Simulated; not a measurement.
# Heating and cooling a random packing of Sr$_{13}$CaY$_{6}$Cu$_{4}$

A packing of 24 atoms, thrown in at random and pushed apart as soft spheres with like charges further apart (1 Ca, 4 Cu, 13 Sr, 6 Y) went through Langevin stages in a fixed cell of 44.42 Å³/atom, at one k point, without spin and with a Fermi–Dirac width of kT (0.05 eV at least). All numbers below come from DFT PBE, scalar-relativistic, plane waves, PAW.

```json
{"thermostat (K)": "1870", "duration (fs)": "72", "friction (1/fs)": "0.030", "cutoff (eV)": "320", "mean T (K)": "1467", "mean P (GPa)": "-0.9", "mean square displacement (Å²)": "0.14"}
{"thermostat (K)": "1870", "duration (fs)": "84", "friction (1/fs)": "0.030", "cutoff (eV)": "420", "mean T (K)": "1983", "mean P (GPa)": "-0.1", "mean square displacement (Å²)": "0.23"}
{"thermostat (K)": "1350", "duration (fs)": "72", "friction (1/fs)": "0.030", "cutoff (eV)": "420", "mean T (K)": "1666", "mean P (GPa)": "-0.6", "mean square displacement (Å²)": "0.12"}
{"thermostat (K)": "750", "duration (fs)": "81", "friction (1/fs)": "0.030", "cutoff (eV)": "420", "mean T (K)": "803", "mean P (GPa)": "-1.0", "mean square displacement (Å²)": "0.06"}
{"thermostat (K)": "300", "duration (fs)": "108", "friction (1/fs)": "0.030", "cutoff (eV)": "420", "mean T (K)": "393", "mean P (GPa)": "-1.1", "mean square displacement (Å²)": "0.06"}
```

Means run over the second half of a stage; pressure includes the kinetic part; displacements count from the stage's start, the atoms' common shift taken off. In so short a run the atoms moved about a bond length or less in the hot stages, so this is an annealed packing, not a quenched equilibrium liquid.

Cell and atoms were then relaxed on coarser meshes and computed once more: Cutoff 420 eV; k points 2×3×3 on the computed 24-atom cell (Γ-centred); Gaussian smearing, width 0.10 eV; no spin polarisation.

What structure is left?

One draw of many: 39.64 Å³/atom with no gap on the mesh, 0.15 eV/atom above the elements' standard states (static lattices, no corrections for gases) (a random packing after short dynamics, relaxed).

Counting as bonded all pairs within 1.3 times the summed covalent radii:

```tsv
atom → neighbour	mean count	mean length (Å)	spread (Å)
Ca → Cu	1.00	3.50	0.00
Ca → Sr	8.00	3.94	0.31
Ca → Y	3.00	3.72	0.28
Cu → Ca	0.25	3.50	0.00
Cu → Cu	1.00	2.53	0.06
Cu → Sr	4.75	3.47	0.41
Cu → Y	2.25	2.94	0.18
Sr → Ca	0.61	3.94	0.31
Sr → Cu	1.46	3.47	0.41
Sr → Sr	7.85	4.22	0.24
Sr → Y	3.69	4.00	0.33
Y → Ca	0.50	3.72	0.28
Y → Cu	1.50	2.94	0.18
Y → Sr	8.00	4.00	0.33
Y → Y	2.67	4.01	0.44
```

Angles between all pairs of such bonds at an atom (mean ± spread): 97 ± 34° at Ca, 99 ± 32° at Cu, 96 ± 35° at Sr, 96 ± 34° at Y.

```yaml
crystal:
  lattice:
    - [10.22851, 0.26499, 0.01363]
    - [0.26367, 9.18031, -0.04534]
    - [0.02006, -0.06187, 10.13835]
  atoms:
    - { symbol: Sr, position: [0.55324, 0.62007, 0.84115] }
    - { symbol: Sr, position: [0.85643, 0.26260, 0.41148] }
    - { symbol: Sr, position: [0.68123, 0.66727, 0.42647] }
    - { symbol: Sr, position: [0.39118, 0.80978, 0.18512] }
    - { symbol: Sr, position: [0.02458, 0.87644, 0.36600] }
    - { symbol: Sr, position: [0.04154, 0.12521, 0.05731] }
    - { symbol: Sr, position: [0.99648, 0.52625, 0.66810] }
    - { symbol: Sr, position: [0.43941, 0.06466, 0.87426] }
    - { symbol: Sr, position: [0.33069, 0.79456, 0.57152] }
    - { symbol: Sr, position: [0.88955, 0.59025, 0.06888] }
    - { symbol: Sr, position: [0.56465, 0.34381, 0.14102] }
    - { symbol: Sr, position: [0.81676, 0.90035, 0.74396] }
    - { symbol: Sr, position: [0.19555, 0.44740, 0.31726] }
    - { symbol: Y, position: [0.72300, 0.97376, 0.12587] }
    - { symbol: Y, position: [0.35347, 0.36376, 0.63353] }
    - { symbol: Y, position: [0.10747, 0.11780, 0.68458] }
    - { symbol: Y, position: [0.15713, 0.78636, 0.88831] }
    - { symbol: Y, position: [0.76333, 0.26954, 0.82171] }
    - { symbol: Y, position: [0.53907, 0.10990, 0.45091] }
    - { symbol: Cu, position: [0.48379, 0.42300, 0.41158] }
    - { symbol: Cu, position: [0.25959, 0.14220, 0.44561] }
    - { symbol: Cu, position: [0.63261, 0.37884, 0.60082] }
    - { symbol: Cu, position: [0.32645, 0.15731, 0.19978] }
    - { symbol: Ca, position: [0.24005, 0.41138, 0.95530] }
```

The final mesh leaves forces up to 0.21 eV/Å and stresses up to 0.1 GPa: the relaxation ran on a coarser mesh, so the cell's shape, its bonds and its energy belong partly to that mesh.

The relaxation stopped before its thresholds.

The k mesh is coarse.

Cost: 6 runs of about 78 core-minutes in all (earlier runs that led there not counted), on Arm Neoverse V1 (shared hosts).